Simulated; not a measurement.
Level of theory: DFT PBE, scalar-relativistic, plane waves, PAW. All cells share a 420 eV cutoff and Γ-centred k meshes spaced at most about 0.3 Å⁻¹ (about 0.25 or finer for metals, 2π included). No spin polarisation.

Each guess is relaxed in cell and atoms at zero pressure, on a coarse mesh first where it starts far from rest and then on a converged one. The steps can't lower the symmetry of the start, but it can rise. Energies are static (0 K, no zero-point motion).

Two unrelaxed guesses for GeCl5:

A.

```cif
data_structure
_symmetry_space_group_name_H-M 'P-3m1'
_symmetry_Int_Tables_number 164
_cell_length_a 4.9289
_cell_length_b 4.9289
_cell_length_c 8.1371
_cell_angle_alpha 90.000
_cell_angle_beta 90.000
_cell_angle_gamma 120.000
_cell_volume 171.20
loop_
_atom_site_label
_atom_site_type_symbol
_atom_site_symmetry_multiplicity
_atom_site_Wyckoff_symbol
_atom_site_fract_x
_atom_site_fract_y
_atom_site_fract_z
_atom_site_occupancy
Ge1 Ge 1 a 0.00000 0.00000 0.00000 1
Cl1 Cl 2 d 0.33333 0.66667 0.22764 1
Cl2 Cl 3 f 0.50000 0.00000 0.50000 1
```

B.

```cif
data_structure
_symmetry_space_group_name_H-M 'F-43m'
_symmetry_Int_Tables_number 216
_cell_length_a 8.6854
_cell_length_b 8.6854
_cell_length_c 8.6854
_cell_angle_alpha 90.000
_cell_angle_beta 90.000
_cell_angle_gamma 90.000
_cell_volume 655.20
loop_
_atom_site_label
_atom_site_type_symbol
_atom_site_symmetry_multiplicity
_atom_site_Wyckoff_symbol
_atom_site_fract_x
_atom_site_fract_y
_atom_site_fract_z
_atom_site_occupancy
Ge1 Ge 4 a 0.00000 0.00000 0.00000 1
Cl1 Cl 16 e 0.62500 0.12500 0.87500 1
Cl2 Cl 4 d 0.25000 0.25000 0.75000 1
```

Question: Which guess leads to the lower structure, and by how much?

Answer: A ends lower, by 0.46 eV/atom. A: P-3m1 at 28.5 Å³/atom → P-3m1 at 35.5 Å³/atom; B: F-43m at 27.3 Å³/atom → F-43m at 22.2 Å³/atom. Counting Cl atoms around Ge (those within 1.25 times the shortest such distance or 1.15 times the sum of covalent radii, 1.27 where that leaves under three; the shortest distance is added where it exceeds 1.18 times the sum of covalent radii), the end of A has Ge 6 from 3.0 Å and the end of B has Ge 16 from 3.4 Å. End of A. Conventional cell: a = 4.923 Å, c = 10.148 Å. Ge has 6 Cl at 2.98 Å; Cl on a site of symmetry 3m has 3 Ge at 2.98 Å and 3 Cl at 3.36 Å; Cl on a site of symmetry 2/m is surrounded by 4 Cl at 2.46 Å. End of B. Conventional cell: a = 8.112 Å. Ge is surrounded by 16 Cl at 3.36–3.51 Å (long against the sum of covalent radii); Cl on a site of symmetry 3m is surrounded by 6 Cl at 2.87 Å, 3 Cl at 3.36 Å and 3 Ge at 3.36 Å (long against the sum of covalent radii); Cl on a site of symmetry -43m is surrounded by 12 Cl at 3.36 Å and 4 Ge at 3.51 Å (long against the sum of covalent radii).

Ends held by symmetry can be saddle points. Neither end is the lowest form computed: that has space group P-3m1 (No. 164) and lies 0.80 eV/atom below the better end. Weakly bound directions are ill-defined at this level, which has no dispersion term (P-3m1), and this can change margins and order among such cells. In F-43m, P-3m1 an odd number of electrons in the primitive cell allows no gap without spin; a larger cell or a magnetic state could open one. Ge stands nearly free of neighbours here, and without spin polarisation the energy of such atoms comes out too high. A magnetic state wasn't ruled out in cells without spin, among them F-43m, P-3m1.

Some structure types and database cells were kept out of the candidates from the start, so a known form may be missing.
